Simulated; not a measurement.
The calculation used DFT PBE, scalar-relativistic, plane waves, PAW. All cells share a 420 eV cutoff and Γ-centred k meshes spaced at most about 0.3 Å⁻¹ (about 0.25 or finer for metals, 2π included). No spin polarisation.

Temperature and zero-point effects are left out.

Two relaxed structures of Ge2Bi2O:

A.

```xyz
5
Lattice="-1.5769 3.0625 6.0183 1.5769 -3.0625 6.0183 1.5769 3.0625 -6.0183" Properties=species:S:1:pos:R:3 pbc="T T T"
Ge    1.5769    0.0000    4.5147
Ge    0.0000    3.0625    1.5036
Bi    0.0000    0.0000   10.4600
Bi    0.0000    0.0000    1.5767
O     0.0000    0.0000    6.0183
```

B.

```xyz
10
Lattice="5.8658 -3.5878 0.0000 5.8658 3.5878 0.0000 0.0000 0.0000 6.9961" Properties=species:S:1:pos:R:3 pbc="T T T"
Ge    7.4595   -2.4880    5.3924
Ge    4.2722   -2.4880    5.3924
Ge    7.4595    2.4880    1.8943
Ge    4.2722    2.4880    1.8943
Bi    7.5187    1.9678    4.6714
Bi    4.2130    1.9678    4.6714
Bi    7.5187   -1.9678    1.1733
Bi    4.2130   -1.9678    1.1733
O     5.8658   -1.7825    4.7821
O     5.8658    1.7825    1.2841
```

**Question.** Which is lower in energy, and by how much?

**Answer.** B is lower, by 109 meV/atom. A has space group Immm (No. 71), 23.3 Å³/atom and no gap on its mesh; B has space group Cmc2_1 (No. 36), 29.4 Å³/atom and no gap. Counting Bi or Ge atoms around O (for each partner element, those within 1.25 times its shortest distance or 1.15 times the sum of covalent radii, where it is the nearest in units of that sum or under 1.3), A has O 4 and B has O 2. The lower one is the more open, so pressure narrows the difference. In A, Ge is surrounded by 2 O at 2.18 Å, 3 Ge at 3.01–3.15 Å, 2 Bi at 3.06 Å and 2 Bi at 3.33 Å; around Bi lie 2 Ge at 3.06 Å, 3 Bi at 3.15 Å, 2 Ge at 3.33 Å and 4 O at 3.79 Å; around O lie 4 Ge at 2.18 Å, 2 O at 3.15 Å and 8 Bi at 3.79 Å. In B, Ge has 1 O at 1.85 Å and 3 Bi at 2.81–2.85 Å; Bi is surrounded by 3 Ge at 2.81–2.85 Å; around O lie 2 Ge at 1.85 Å. Both come from invented guesses. The lowest form computed isn't among them: it has space group P-3m1 (No. 164), 30.6 Å³/atom and lies 12 meV/atom below the best shown.

These runs have no spin–orbit coupling, which can matter for Bi. Cells relaxed within their symmetry can be saddle points. Some types were kept out of the candidates beforehand, so the set may lack a known form.
